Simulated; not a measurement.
# CaMn2P2 (P-3m1): equation of state, part 4 of 4

Aim: the bulk modulus of CaMn2P2 (P-3m1) from energies at several volumes around the relaxed one, with shape and atoms relaxed at each.

DFT PBE, scalar-relativistic, plane waves, PAW. Spin polarisation is switched off on purpose; where the compound carries moments, volume, stiffness and gap are then not the real material's.

### 5 Scaling the volume by 1.040

Contents of input.yaml:

```yaml
crystal:
  lattice:
    - [3.799967882, 0.0, 0.0]
    - [-1.899983941, 3.2908687193, 0.0]
    - [0.0, 0.0, 6.8120785601]
  atoms:
    - { symbol: Ca, position: [0.0, 0.0, 0.0] }
    - { symbol: Mn, position: [0.3333333333, 0.6666666667, 0.6195176195] }
    - { symbol: Mn, position: [0.6666666667, 0.3333333333, 0.3804823805] }
    - { symbol: P, position: [0.3333333333, 0.6666666667, 0.2939346663] }
    - { symbol: P, position: [0.6666666667, 0.3333333333, 0.7060653337] }
basis:
  ecutwfc: 420
  ecutrho_ratio: 4
kpoints:
  mp_grid: { grid: [12, 12, 6] }
hamiltonian:
  xc: pbe
scf:
  occupations: { method: gaussian, width: 0.05 }
output:
  forces: true
  stress: true
  eigenvalues: true
relax:
  f_tol: 0.01
  max_steps: 40
  cell: { stress_tol: 0.1, fix: [volume] }
```

Started as:

```bash
$ dft run input.yaml --threads 2 --pin off --max-ram 5120MiB --backend cpu --events-out ev --progress --plain --runs-dir out
```

Output:

```text
Warning: RAYON_NUM_THREADS=2 ignored (pool sized by the plan → 2); use --threads N
Engine: dft, x86_64-unknown-linux-gnu
Pseudopotentials: kind: paw
Pseudopotential: Ca, paw, valence charge 10, recommended cutoff 420 eV (normal), Ca.paw
Pseudopotential: Mn, paw, valence charge 15, recommended cutoff 420 eV (normal), Mn.paw
Pseudopotential: P, paw, valence charge 5, recommended cutoff 420 eV (normal), P.paw
Functional definition: PBE
  parameter kappa = 0.804
  parameter beta = 0.06672455060314922
  exchange = pbe_x(kappa = kappa, mu = beta*pi^2/3)
  correlation = pbe_c(beta = beta)
Crystal: 5 atoms, lattice volume = 85.186 Å³
Basis set: ecut = 420 eV, 1643 PW (Γ), exchange–correlation on 54×54×96 points (8 copies of the dense FFT grid, shifted against one another)
Bands: 30, of which v1, the nominal top of the filled ones, is band 25 counted from 1 (24 counted from 0)
Symmetry: 12 space group operations
Space group: P-3m1 (ITA 164), of the structure as read, at distance tolerance 4.4e-5 Å
k-points: 100 of 864
Non-local potential: Ca, projectors of the file, l = 0: 3, l = 1: 2, l = 2: 2
Non-local potential: Mn, projectors of the file, l = 0: 3, l = 1: 2, l = 2: 3, l = 3: 1
Non-local potential: P, projectors of the file, l = 0: 2, l = 1: 2, l = 2: 2
PAW form: soft (Blöchl's): semilocal exchange-correlation on the pseudo side does not see the compensation charge
PAW one-centre angular grid: Ca, 110 points (default); XC on 64 Gauss nodes
PAW one-centre angular grid: Mn, 590 points (default); XC on 64 Gauss nodes
PAW one-centre angular grid: P, 110 points (default); XC on 64 Gauss nodes
Initial density: superposition of atomic densities (neutral atoms: chi_scale 0, normalization atom), corrected by the library's trained network
Initial wavefunctions: pseudopotential atomic-orbital guess
Functional: x = pbe(κ = 0.804, μ = 0.2195149727645171), c = pbe(β = 0.06672455060314922)
SCF iter   1: F=—  HF=-11129.050387 eV  |F-HF|=—  |Δ(HF+E_count)|=         —  Δρ=5.41e-3  dr2=2.68e-2  ethr=1.77e-3  ⟨swp⟩=9.7  Hψ=15323  notcnv=0
preconditioner: auto → Kerker (q_TF=auto, 2.496 Å⁻¹)  [metal: Δε(μ)=0.000 eV  Ē_g=8.253 eV  σ=0.050 eV  W_gap=0.00  n_scr=22 (ndim 8)  ℏωp=22.8 eV  f_vac=0.000  D(μ)=7.74/eV (n_scr^D=98)]
SCF iter   2: F=—  HF=-11129.047662 eV  |F-HF|=—  |Δ(HF+E_count)|=   2.73e-3  Δρ=2.89e-3  dr2=8.92e-3  ethr=5.36e-5  ⟨swp⟩=2.0  Hψ=4656  notcnv=0  defer=16
SCF iter   3: F=—  HF=-11129.046359 eV  |F-HF|=—  |Δ(HF+E_count)|=   1.30e-3  Δρ=1.25e-3  dr2=3.33e-3  ethr=1.78e-5  ⟨swp⟩=2.0  Hψ=4494  notcnv=0  defer=16
SCF iter   4: F=—  HF=-11129.046088 eV  |F-HF|=—  |Δ(HF+E_count)|=   2.71e-4  Δρ=5.44e-4  dr2=9.45e-4  ethr=6.67e-6  ⟨swp⟩=1.0  Hψ=2956  notcnv=0  defer=16
SCF iter   5: F=—  HF=-11129.045965 eV  |F-HF|=—  |Δ(HF+E_count)|=   1.23e-4  Δρ=1.44e-4  dr2=1.93e-5  ethr=1.89e-6  ⟨swp⟩=2.0  Hψ=3780  notcnv=0  defer=16
SCF iter   6: F=—  HF=-11129.045974 eV  |F-HF|=—  |Δ(HF+E_count)|=   9.27e-6  Δρ=7.25e-5  dr2=4.63e-6  ethr=3.86e-8  ⟨swp⟩=2.0  Hψ=4081  notcnv=0  defer=16
SCF iter   7: F=-11129.045975 eV  HF=-11129.045975 eV  |F-HF|=3.92e-8  |Δ(HF+E_count)|=   7.08e-7  Δρ=1.08e-5  dr2=8.31e-8  ethr=2.00e-10  ⟨swp⟩=7.2  Hψ=16665  notcnv=0
SCF 1 converged in 7 iterations: F = -11129.045975 eV  dr2 = 8.31e-8
relax step   1: F+E_penalty+E_count = -11129.04597523 eV  Δ(F+E_penalty+E_count) = +0.000e0 eV  max|allowed force component| = 1.641e-1 eV/Å  Δτ_max = 0.0000 Å  P = -4.218 GPa  Ω = 85.186 Å³  fix = [volume]  reactions: volume -4.218 GPa  (7 SCF iters, dr2 threshold 1.00e-7 eV, accepted)
Initial density: handed on by an earlier stage of this run
Initial wavefunctions: those handed on with the density
iter 1 solved again at ethr=4.25e-6 eV; its pass at ethr=3.10e-3 eV (dr2=2.12e-3 eV) is discarded
SCF iter   1: F=—  HF=-11129.047968 eV  |F-HF|=—  |Δ(HF+E_count)|=         —  Δρ=1.05e-3  dr2=2.05e-3  ethr=4.25e-6  ⟨swp⟩=2.0  Hψ=16290  notcnv=0
preconditioner: auto → Kerker (q_TF=auto, 2.496 Å⁻¹)  [metal: Δε(μ)=0.006 eV  Ē_g=8.262 eV  σ=0.050 eV  W_gap=0.06  n_scr=22 (ndim 8)  ℏωp=22.8 eV  f_vac=0.000  D(μ)=7.99/eV (n_scr^D=98)]
SCF iter   2: F=—  HF=-11129.047820 eV  |F-HF|=—  |Δ(HF+E_count)|=   1.48e-4  Δρ=4.37e-4  dr2=5.32e-4  ethr=4.10e-6  ⟨swp⟩=1.1  Hψ=3010  notcnv=0
SCF iter   3: F=—  HF=-11129.047752 eV  |F-HF|=—  |Δ(HF+E_count)|=   6.81e-5  Δρ=1.15e-4  dr2=5.07e-5  ethr=1.06e-6  ⟨swp⟩=2.1  Hψ=3719  notcnv=0
SCF iter   4: F=—  HF=-11129.047747 eV  |F-HF|=—  |Δ(HF+E_count)|=   5.22e-6  Δρ=5.48e-5  dr2=2.80e-6  ethr=1.01e-7  ⟨swp⟩=2.0  Hψ=3761  notcnv=0
iter 5 did not close the SCF: its close was put off for the readings that it lacked (scf_convergence_deferred on its scf_iter line)
SCF iter   5: F=-11129.047746 eV  HF=-11129.047746 eV  |F-HF|=1.47e-7  |Δ(HF+E_count)|=   5.83e-7  Δρ=1.36e-5  dr2=2.32e-7  ethr=5.61e-9  ⟨swp⟩=2.0  Hψ=4179  notcnv=0
SCF iter   6: F=-11129.047746 eV  HF=-11129.047746 eV  |F-HF|=2.92e-8  |Δ(HF+E_count)|=   3.10e-8  Δρ=4.04e-6  dr2=4.82e-8  ethr=4.65e-10  ⟨swp⟩=4.2  Hψ=14384  notcnv=0
SCF 2 converged in 6 iterations: F = -11129.047746 eV  dr2 = 4.82e-8
relax step   2: F+E_penalty+E_count = -11129.04774623 eV  Δ(F+E_penalty+E_count) = -1.771e-3 eV  max|allowed force component| = 6.558e-2 eV/Å  Δτ_max = 0.0077 Å  P = -3.948 GPa  Ω = 85.186 Å³  energy of the carried Pulay correction = -8.063e-18 eV  fix = [volume]  reactions: volume -3.948 GPa  (6 SCF iters, dr2 threshold 5.00e-7 eV, accepted)
iter 1 solved again at ethr=2.56e-7 eV; its pass at ethr=3.10e-3 eV (dr2=1.28e-4 eV) is discarded
SCF iter   1: F=—  HF=-11129.048102 eV  |F-HF|=—  |Δ(HF+E_count)|=         —  Δρ=3.70e-4  dr2=1.46e-4  ethr=2.56e-7  ⟨swp⟩=3.0  Hψ=16418  notcnv=0
preconditioner: auto → Kerker (q_TF=auto, 2.496 Å⁻¹)  [metal: Δε(μ)=0.000 eV  Ē_g=8.272 eV  σ=0.050 eV  W_gap=0.00  n_scr=22 (ndim 8)  ℏωp=22.8 eV  f_vac=0.000  D(μ)=8.01/eV (n_scr^D=98)]
SCF iter   2: F=—  HF=-11129.048089 eV  |F-HF|=—  |Δ(HF+E_count)|=   1.30e-5  Δρ=1.77e-4  dr2=3.77e-5  ethr=2.56e-7  ⟨swp⟩=1.1  Hψ=3010  notcnv=0
SCF iter   3: F=—  HF=-11129.048083 eV  |F-HF|=—  |Δ(HF+E_count)|=   6.10e-6  Δρ=3.47e-5  dr2=2.35e-6  ethr=7.54e-8  ⟨swp⟩=2.1  Hψ=3692  notcnv=0
iter 4 did not close the SCF: its close was put off for the readings that it lacked (scf_convergence_deferred on its scf_iter line)
SCF iter   4: F=-11129.048083 eV  HF=-11129.048083 eV  |F-HF|=3.14e-8  |Δ(HF+E_count)|=   2.62e-7  Δρ=1.35e-5  dr2=1.32e-7  ethr=4.70e-9  ⟨swp⟩=2.0  Hψ=3551  notcnv=0
iter 5 did not close the SCF: its close was put off for the readings that it lacked (scf_convergence_deferred on its scf_iter line)
SCF iter   5: F=-11129.048083 eV  HF=-11129.048083 eV  |F-HF|=8.47e-9  |Δ(HF+E_count)|=  6.18e-11  Δρ=4.60e-6  dr2=1.92e-8  ethr=2.64e-10  ⟨swp⟩=2.0  Hψ=4388  notcnv=0
SCF iter   6: F=-11129.048083 eV  HF=-11129.048083 eV  |F-HF|=2.20e-10  |Δ(HF+E_count)|=  3.29e-10  Δρ=1.37e-6  dr2=1.49e-9  ethr=3.83e-11  ⟨swp⟩=3.5  Hψ=11625  notcnv=0
SCF 3 converged in 6 iterations: F = -11129.048083 eV  dr2 = 1.49e-9
relax step   3: F+E_penalty+E_count = -11129.04808291 eV  Δ(F+E_penalty+E_count) = -3.367e-4 eV  max|allowed force component| = 2.702e-3 eV/Å  Δτ_max = 0.0042 Å  P = -3.823 GPa  Ω = 85.186 Å³  energy of the carried Pulay correction = -1.008e-17 eV  fix = [volume]  reactions: volume -3.823 GPa  (6 SCF iters, dr2 threshold 2.69e-7 eV, accepted)
Initial wavefunctions: pseudopotential atomic-orbital guess (no wavefunctions were taken with the density)
iter 1 solved again at ethr=3.01e-6 eV; its pass at ethr=3.10e-3 eV (dr2=1.51e-3 eV) is discarded
SCF iter   1: F=—  HF=-11129.048081 eV  |F-HF|=—  |Δ(HF+E_count)|=         —  Δρ=3.14e-6  dr2=4.30e-9  ethr=3.01e-6  ⟨swp⟩=3.1  Hψ=22402  notcnv=0
eigensolver tolerance schedule: the retry pair's looser diagonalisation over-reported the residual by 350430.32 of it (diagonalisation noise at an unbounded share of the residual, at the tolerance the schedule requests for it); recorded, not acted on — ethr = c·dr2/N_el stays at c = 1.0e-1
preconditioner: auto → Kerker (q_TF=auto, 2.496 Å⁻¹)  [metal: Δε(μ)=0.000 eV  Ē_g=8.273 eV  σ=0.050 eV  W_gap=0.00  n_scr=22 (ndim 8)  ℏωp=22.8 eV  f_vac=0.000  D(μ)=8.00/eV (n_scr^D=98)]
SCF iter   2: F=—  HF=-11129.048082 eV  |F-HF|=—  |Δ(HF+E_count)|=   1.46e-6  Δρ=1.51e-6  dr2=1.31e-9  ethr=8.60e-12  ⟨swp⟩=4.2  Hψ=9421  notcnv=0
SCF iter   3: F=—  HF=-11129.048082 eV  |F-HF|=—  |Δ(HF+E_count)|=  2.47e-10  Δρ=9.38e-7  dr2=6.33e-10  ethr=2.62e-12  ⟨swp⟩=1.0  Hψ=3004  notcnv=0
iter 4 did not close the SCF: its close was put off for the readings that it lacked (scf_convergence_deferred on its scf_iter line)
SCF iter   4: F=-11129.048082 eV  HF=-11129.048082 eV  |F-HF|=1.27e-11  |Δ(HF+E_count)|=  2.47e-10  Δρ=3.93e-7  dr2=5.95e-11  ethr=1.27e-12  ⟨swp⟩=2.0  Hψ=4297  notcnv=0
iter 5 did not close the SCF: its close was put off for the readings that it lacked (scf_convergence_deferred on its scf_iter line)
SCF iter   5: F=-11129.048082 eV  HF=-11129.048082 eV  |F-HF|=9.09e-12  |Δ(HF+E_count)|=  7.28e-12  Δρ=2.25e-7  dr2=2.59e-11  ethr=1.00e-12  ⟨swp⟩=1.0  Hψ=3004  notcnv=0
iter 6 did not close the SCF: its close was put off for the readings that it lacked (scf_convergence_deferred on its scf_iter line)
SCF iter   6: F=-11129.048082 eV  HF=-11129.048082 eV  |F-HF|=9.09e-12  |Δ(HF+E_count)|=  5.46e-12  Δρ=1.27e-7  dr2=6.37e-12  ethr=1.00e-12  ⟨swp⟩=1.0  Hψ=3004  notcnv=0
iter 7 did not close the SCF: its close was put off for the readings that it lacked (scf_convergence_deferred on its scf_iter line)
SCF iter   7: F=-11129.048082 eV  HF=-11129.048082 eV  |F-HF|=0.00e0  |Δ(HF+E_count)|=  1.82e-12  Δρ=5.01e-8  dr2=1.45e-12  ethr=1.00e-12  ⟨swp⟩=1.1  Hψ=3005  notcnv=0
SCF iter   8: F=-11129.048082 eV  HF=-11129.048082 eV  |F-HF|=1.82e-12  |Δ(HF+E_count)|=  1.82e-12  Δρ=1.91e-8  dr2=2.02e-13  ethr=1.00e-12  ⟨swp⟩=3.3  Hψ=10260  notcnv=0
SCF 4 converged in 8 iterations: F = -11129.048082 eV  dr2 = 2.02e-13
relax step   4: F+E_penalty+E_count = -11129.04808224 eV  Δ(F+E_penalty+E_count) = +6.692e-7 eV  max|allowed force component| = 2.672e-3 eV/Å  Δτ_max = 0.0000 Å  P = -3.823 GPa  Ω = 85.186 Å³  fix = [volume]  reactions: volume -3.823 GPa  stress off target by 2.15e-2 GPa on what of the cell is left free  SCF on the basis re-selected at this cell (its energy is not comparable with the rows above)  (8 SCF iters)
basis re-selected at this cell: Δ(F+E_penalty+E_count) = +6.692e-7 eV, ΔP = +0.000 GPa vs the last step (what re-selecting the basis moved, of the pressure what is left beyond the Pulay correction that the steps carried, after the strain that the cell walked since its last selection, with what the two solves' SCF thresholds leave and, on support functions, any second-order correction that the steps lacked; it is no measure of the basis error at this ecutwfc). This SCF's stress stands 2.15e-2 GPa from its target on what of the cell is left free (relax.cell.stress_tol is 1.00e-1 GPa) and its largest allowed force component is 2.67e-3 eV/Å (relax.f_tol is 1.00e-2 eV/Å): within both
SCF converged after 8 iterations
Free energy (F): -11129.048082 eV
Harris-Foulkes:  -11129.048082 eV  (|F-HF|=1.82e-12)
Internal energy: -11129.038083 eV  (E = F + TS)
E sigma→0 (E₀):  -11129.043083 eV
Entropy (-TS):   -0.009999 eV (-2.000 meV/atom)
Fermi energy:    10.848509 eV
--- Per-component energies (eV) ---
  E_band       = -651.422694
  E_kinetic    = 1041.682654
  E_local      = -6281.599008  (includes V_loc(G=0)·N_el)
  E_nonlocal   = 609.136787
  E_hartree    = 2622.399512
  E_xc         = -492.264255
  E_vxc        = -590.074771  (∫ρ·V_xc dr)
  E_paw        = -4595.413533  (= ΣΔE_a)
  E_vpaw       = -675.367328  (= ΣTr[D̂ρ^β])
  E_aug_tail   = -0.000020  (compensation charges beyond the density's cutoff)
  E_ewald      = -4032.980219
  E_smearing   = -0.009999  (= −TS)
  E_closure    = -0.000000  (closes the sum)
  Σ components = -11129.048082   (vs F -11129.048082, Δ=0.00e0)
--- Forces (eV/Å), atoms counted from 1 ---
  atom   1  Ca     0.00000000    -0.00000000     0.00000000
  atom   2  Mn     0.00000000     0.00000000     0.00267231
  atom   3  Mn    -0.00000000    -0.00000000    -0.00267231
  atom   4  P     -0.00000000    -0.00000000     0.00248663
  atom   5  P      0.00000000     0.00000000    -0.00248663
  max |Σ_I F_I| component: 4.63e-18 eV/Å
--- Stress (GPa, compression-positive) ---
       -3.812157      -0.000000       0.000000
       -0.000000      -3.812157      -0.000000
       -0.000000      -0.000000      -3.844428
  P = ⅓ Tr σ = -3.8229 GPa (-38.229 kbar)
--- Band table (eV; the first three rows and the last of 100) ---
  k-point 0: bands = ["-68.0238", "-67.9991", "-36.9003", "-36.9003", "-36.8357", "-36.8357", "-36.6985", "-36.6277", "-29.7999", "-10.8350", "-10.7935", "-10.7935", "-1.1305", "0.2753", "5.8598", "7.3383", "7.3383", "7.4106", "7.5291", "7.5291", "9.7716", "9.7716", "10.5103", "11.0498", "11.0498", "12.9095", "13.0138", "13.0138", "14.1718", "14.3689"]
  k-point 1: bands = ["-68.0238", "-67.9991", "-36.9003", "-36.9003", "-36.8357", "-36.8357", "-36.6985", "-36.6277", "-29.7999", "-10.8353", "-10.7935", "-10.7935", "-1.0853", "0.2030", "5.9486", "7.3146", "7.3146", "7.3738", "7.5520", "7.5520", "9.7991", "9.7991", "10.5282", "11.0194", "11.0194", "12.5770", "13.0136", "13.0136", "14.1413", "14.1413"]
  k-point 2: bands = ["-68.0238", "-67.9991", "-36.9003", "-36.9003", "-36.8357", "-36.8357", "-36.6984", "-36.6277", "-29.7999", "-10.8359", "-10.7935", "-10.7935", "-0.9780", "0.0433", "6.1457", "7.2774", "7.2774", "7.2778", "7.5878", "7.5878", "9.8572", "9.8572", "10.5818", "10.9576", "10.9576", "12.1179", "13.0080", "13.0080", "13.8996", "13.8996"]
  k-point 99: bands = ["-68.0113", "-68.0113", "-36.9158", "-36.8835", "-36.8835", "-36.8278", "-36.6516", "-36.6516", "-29.7828", "-10.9140", "-10.9140", "-10.7887", "0.6103", "0.6103", "6.2578", "6.2578", "6.9088", "6.9219", "7.9817", "7.9817", "9.1126", "9.2870", "10.1075", "10.1075", "10.2467", "10.9491", "10.9491", "12.0475", "12.0475", "12.8126"]
--- Relaxed structure (3 steps of the walk, 3 accepted, 1 SCFs on fresh bases) ---
  F+E_penalty+E_count = -11129.04808224 eV   max|allowed force component| = 2.672e-3 eV/Å   (the final SCF, on the basis selected at the relaxed cell)
  cell:  # Å, volume = 85.1864 Å³
    - [3.7968014621683457, 8.732186536332563e-34, 2.345576489695348e-19]
    - [-1.8984007310841728, 3.2881265193636886, -1.1727882448476731e-19]
    - [4.204838517820689e-19, 1.9877976093500033e-34, 6.823445440822306]
  atoms:
    - { symbol: Ca, position: [-1.8247952211755837e-36, -1.4630862764820222e-35, 7.068070073603804e-36] }
    - { symbol: Mn, position: [0.3333333333333333, 0.6666666666666666, 0.6190605849956551] }
    - { symbol: Mn, position: [0.6666666666666666, 0.3333333333333333, 0.3809394150043451] }
    - { symbol: P, position: [0.3333333333333333, 0.6666666666666666, 0.2956725830797853] }
    - { symbol: P, position: [0.6666666666666666, 0.3333333333333333, 0.7043274169202148] }
```

Wall time 38 s (2 threads of AMD EPYC 7R43 (Zen 3), shared host); peak memory 0.59 GiB.

The steps of the relaxation:

```
step  energy from step 1 (meV/atom)  largest force component (eV/Å)  pressure (GPa)  volume (Å³/atom)
   1                            0.0                           0.164           -4.22            17.037
   2                           -0.4                           0.066           -3.95            17.037
   3                           -0.4                           0.003           -3.82            17.037
   4                           -0.4                           0.003           -3.82            17.037
```

Step 1 is the start. Step 4 repeats the geometry before it on a plane-wave basis chosen anew for the final cell, which leaves the energy as it was.

This gives: volume 17.037 Å³/atom, pressure -3.82 GPa, metallic.

### 6 Energy and pressure against volume

Energies have the smearing extrapolated to zero and count from the lowest point.

| volume (Å³/atom) | energy (meV/atom) | pressure (GPa) | gap (eV) |
| --- | --- | --- | --- |
| 15.727 | 9.28 | 4.69 | metal |
| 16.054 | 2.25 | 2.22 | metal |
| 16.382 | 0.00 | -0.01 | metal |
| 16.710 | 2.09 | -2.02 | metal |
| 17.037 | 8.07 | -3.82 | metal |

volume (Å³/atom), energy (meV/atom) and a bar:
```
    15.73        9.3 ##############################
    16.05        2.2 #######
    16.38        0.0 
    16.71        2.1 #######
    17.04        8.1 ##########################
```

### 7 Outcome

This closing draws on all 4 parts.

| quantity | value |
| --- | --- |
| V0 | 16.382 Å³/atom |
| B0 | 106 GPa |
| B0′ | 4.2 |
| scatter of the fit | 0.001 meV/atom |

In words: The fitted minimum lies at 16.38 Å³/atom, and the bulk modulus is 106 GPa. One per cent of compression takes about 1.1 GPa. These are values at 0 K without zero-point motion. Spin polarisation wasn't allowed in this run.
